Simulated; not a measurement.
All numbers below come from an electronic-structure code, DFT PBE, scalar-relativistic, plane waves, PAW. Settings: cutoff 420 eV, Γ-centred meshes spaced at most about 0.3 Å⁻¹, and about 0.25 Å⁻¹ or finer for metals (2π included), Gaussian smearing. No spin polarisation.

These are static total energies at zero pressure.

Two forms of Sc6As were relaxed alike.

A.

```
Sc As
1.0
     8.54965    0.00000    0.00000
    -4.27482    7.40421    0.00000
     0.00000    0.00000    4.93701
Sc As
12 2
Direct
  0.11015 0.49392 0.75000
  0.88985 0.50608 0.25000
  0.38377 0.88985 0.75000
  0.61623 0.11015 0.25000
  0.49392 0.38377 0.25000
  0.50608 0.61623 0.75000
  0.24951 0.16989 0.75000
  0.16989 0.92038 0.25000
  0.07962 0.24951 0.25000
  0.83011 0.07962 0.75000
  0.75049 0.83011 0.25000
  0.92038 0.75049 0.75000
  0.66667 0.33333 0.75000
  0.33333 0.66667 0.25000
```

B.

```
Sc As
1.0
     5.97570    0.00000    0.00000
    -2.98785    5.17511    0.00000
     0.00000    0.00000    5.59015
Sc As
6 1
Direct
  0.36501 0.00000 0.25678
  0.00000 0.36501 0.25678
  0.63499 0.63499 0.25678
  0.00000 0.63499 0.74322
  0.63499 0.00000 0.74322
  0.36501 0.36501 0.74322
  0.00000 0.00000 0.00000
```

Question: Which form is favoured at zero pressure, and by what margin per atom?

Answer: A is lower, by 22 meV/atom. A has Sc and As ordered on hcp sites, space group P6_3/m (No. 176), 22.3 Å³/atom and no gap on its mesh; B has space group P-31m (No. 162), 24.7 Å³/atom and no gap. Counting Sc atoms around As (those within 1.25 times the shortest such distance or 1.15 times the sum of covalent radii), A has As 12 and B has As 6. The denser one is the lower, and pressure would at first widen the difference. In A, around Sc on its first site lie 8 Sc at 3.00–3.32 Å, 2 As at 3.02 Å, 1 As at 3.33 Å and 1 Sc at 3.52 Å; around Sc on its second site lie 10 Sc at 3.11–3.32 Å, 1 As at 3.11 Å and 1 Sc at 3.52 Å; As is surrounded by 9 Sc at 3.02–3.11 Å and 3 Sc at 3.33 Å. In B, Sc has 1 As at 2.61 Å and 12 Sc at 3.16–3.78 Å; around As lie 6 Sc at 2.61 Å. Both come from invented guesses. The lowest form computed isn't among them: it has space group I4/mcm (No. 140), 23.4 Å³/atom and lies 28 meV/atom below the best shown.

For metals, differences of a few meV/atom aren't resolved. Cells relaxed within their symmetry can be saddle points. Some structure types and database cells were kept out of the candidates from the start, so a known form may be missing.
